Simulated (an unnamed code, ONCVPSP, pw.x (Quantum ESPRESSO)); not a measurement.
## Equation-of-state test of one ONCV potential (ruthenium)

ONCVPSP 4.0.1.1 (patched build) input, shortened (lines: element, Z, core and valence counts, functional; n l f; lmax; l rc ep ncon nbas qcut; lloc lpopt rc5 dvloc0; l nproj debl; icmod fcfact rcfact), PBE, scalar-relativistic:

```
  Ru 44.00    6    4        4      upf
    1    0    2.00
    2    0    2.00
    2    1    6.00
    3    0    2.00
    3    1    6.00
    3    2   10.00
    4    0    2.00
    4    1    6.00
    4    2    7.00
    5    0    0.50
    2
    0    1.75    0.00    4    7    5.70
    1    1.65    0.00    4    7    6.90
    2    2.00    0.00    3    8    6.80
    4    5    1.10    1.00
    0    2    2.80
    1    1    2.10
    2    1    4.00
    3    5.25    1.05
```

Crystal test: fcc Ru in pw.x 7.5, no spin, 15³ k-points, Fermi–Dirac smearing 0.01 Ry, cutoffs 50/200 Ry. The reference is all-electron LAPW (unnamed code) with the same functional, mesh and smearing; V0 and B0 come from Birch–Murnaghan fits to the pressures at five volumes. Errors are pseudo minus all-electron; Δ is the rms difference of the E(V) curves that follow from these fits, minima aligned, over ±6 % about the mean V0. Mesh and smearing are coarse, so the numbers serve the comparison and aren't converged zero-temperature values; the lattice is a test structure that the element need not adopt.

All-electron: a0 = 3.812 Å (V0 = 13.85 Å³/atom), B0 = 303.1 GPa.

Q: How far does the potential miss the all-electron equation of state?

A: mean pressure error (GPa): -3.14; a0 (Å): 3.799; a0 error (%): -0.34; B0 error (%): +3.9; Δ (meV/atom): 9.4.

```
V (Å³/atom)  P all-electron (GPa)  P pseudo (GPa)
     13.123                 18.67           15.36
     13.469                  9.10            5.88
     13.814                  0.83           -2.31
     14.159                 -6.32           -9.36
     14.505                -12.49          -15.45
```

Q: At the middle volume, how do free energy and pressure move when the wave cutoff is lowered (ecutrho kept at four times it)?

A:

```
cutoff (Ry)  shift of F (meV/atom)  shift of P (GPa)
         22                +9129.1           -381.98
         30                 +986.0            -71.93
         40                  +29.6             -2.97
```

The run at the middle volume (120 k-points, 12 iterations) took about 31 s on one core of a shared host (Neoverse-N1, 64 threads, 124 GiB, load 60).
